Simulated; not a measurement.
**MgSc: a single-point run**

Wanted: a converged single-point run for MgSc, and a check of what comes out. The structure is shown as the input types it.

Program: an electronic-structure code. Level of theory: DFT, PBE, norm-conserving pseudopotentials, the program's default files, scalar-relativistic. These are calculated values, not measurements.

## 1. The starting structure

It takes space group Pm-3m (No. 221, cubic). Conventional cell: a = 3.596 Å, b = 3.596 Å, c = 3.596 Å, α = 90.00°, β = 90.00°, γ = 90.00°. Around Mg (site symmetry m-3m) lie 8 Sc at 3.11 Å. Around Sc (site symmetry m-3m) lie 8 Mg at 3.11 Å.

Coordinates:

```xyz
2
Lattice="3.5965 0.0000 0.0000 0.0000 3.5965 0.0000 0.0000 0.0000 3.5965" Properties=species:S:1:pos:R:3 pbc="T T T"
Mg    0.0000    0.0000    0.0000
Sc    1.7982    1.7982    1.7982
```

## 2. The calculation

input.yaml

```yaml
crystal:
  lattice:
    - [3.59645124, 0.0, 0.0]
    - [0.0, 3.59645124, 0.0]
    - [0.0, 0.0, 3.59645124]
  atoms:
    - { symbol: Mg, position: [0.0, 0.0, 0.0] }
    - { symbol: Sc, position: [0.5, 0.5, 0.5] }
kpoints:
  mp_grid: { grid: [10, 10, 10] }
scf:
  occupations: { method: fermi_dirac, width: 0.05 }
hamiltonian:
  xc: pbe
  pseudopotentials: { kind: nc }
output:
  forces: true
  stress: true
  eigenvalues: true
  efg: { contact_densities: true }
  populations: true
```

Command:

```console
$ dft run input.yaml --threads 1 --pin off --max-ram 2048MiB --backend cpu --events-out ev --progress --plain --runs-dir out
```

What happens when this is run?

Nothing was computed: the input was turned down at the start. It says: «output.efg without hamiltonian.pseudopotentials.kind: paw|paw_fr|all_electron or hamiltonian.pseudopotentials.kind: all_electron — the all-electron EFG reconstruction needs the PAW one-centre densities; drop the efg request ...»

What was asked isn't available in this combination.

The cure: leave the request out or change the method.

The run behind this (2 atoms in its input) lasted 0.02 s of wall time on one thread of Arm Neoverse V1. The host was shared, so the time is rough. The program was a development build.
